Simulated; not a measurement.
The calculation used an electronic-structure code, DFT PBE, scalar-relativistic, plane waves, PAW. Cutoff 420 eV, Γ-centred meshes of about 0.25 Å⁻¹ or finer for metals and 0.3 Å⁻¹ for insulators (2π included), Gaussian smearing. No spin polarisation.

Temperature and zero-point effects are left out.

Two relaxed structures of Bi2Pb3:

A.

```yaml
crystal:
  lattice:
    - [5.59966, 0.00000, 0.00000]
    - [-2.79983, 4.84944, 0.00000]
    - [0.00000, 0.00000, 12.78622]
  atoms:
    - { symbol: Bi, position: [0.33333, 0.66667, 0.12339] }
    - { symbol: Bi, position: [0.66667, 0.33333, 0.62339] }
    - { symbol: Bi, position: [0.66667, 0.33333, 0.87661] }
    - { symbol: Bi, position: [0.33333, 0.66667, 0.37661] }
    - { symbol: Pb, position: [0.33333, 0.66667, 0.75000] }
    - { symbol: Pb, position: [0.66667, 0.33333, 0.25000] }
    - { symbol: Pb, position: [0.00000, 0.00000, 0.25000] }
    - { symbol: Pb, position: [0.00000, 0.00000, 0.75000] }
    - { symbol: Pb, position: [0.00000, 0.00000, 0.00000] }
    - { symbol: Pb, position: [0.00000, 0.00000, 0.50000] }
```

B.

```yaml
crystal:
  lattice:
    - [5.03963, 0.00000, 0.00000]
    - [0.00000, 5.03963, 0.00000]
    - [0.00000, 0.00000, 7.75887]
  atoms:
    - { symbol: Bi, position: [0.50000, 0.50000, 0.22098] }
    - { symbol: Bi, position: [0.00000, 0.00000, 0.66158] }
    - { symbol: Pb, position: [0.50000, 0.00000, 0.95977] }
    - { symbol: Pb, position: [0.00000, 0.50000, 0.95977] }
    - { symbol: Pb, position: [0.50000, 0.50000, 0.62246] }
```

Question: Which is lower in energy, and by how much?

Answer: B is lower, by 27 meV/atom. A has space group P6_3/mmc (No. 194), 34.7 Å³/atom and no gap on its mesh; B has space group P4mm (No. 99), 39.4 Å³/atom and no gap. Counting all near atoms (those within 1.25 times the shortest distance at each site; a plus sign parts nearer from farther groups; a slash parts the counts of unlike sites), A has Bi 1+9, Pb 2+6/3+6/5+6 and B has Bi 5/8, Pb 1+8/10. The lower one is the more open, so pressure narrows the difference. Even the lower one lies +0.13 eV/atom against the reference forms of the elements (uncorrected), so neither is stable at this level. Both come from trial cells of a structure search, whose lowest cell (P-1, 35.8 Å³/atom) lies 59 meV/atom below the lower of the two.

For metals, differences of a few meV/atom aren't resolved. These runs have no spin–orbit coupling, which can matter for Bi and Pb. Cells relaxed within their symmetry can be saddle points. Some types were kept out of the candidates beforehand, so the set may lack a known form.

Cost: 3 of the runs behind this (PBE cell relaxation; inputs of 5 to 10 atoms) took 92 s to 7.7 min of wall time each, on one thread of Intel Xeon Platinum 8375C (Ice Lake). Launch command: `dft run input.yaml --threads 1 --pin off --max-ram 2560MiB --backend cpu --events-out ev --progress --plain --runs-dir out`. The hosts were shared, and the program was a development build.
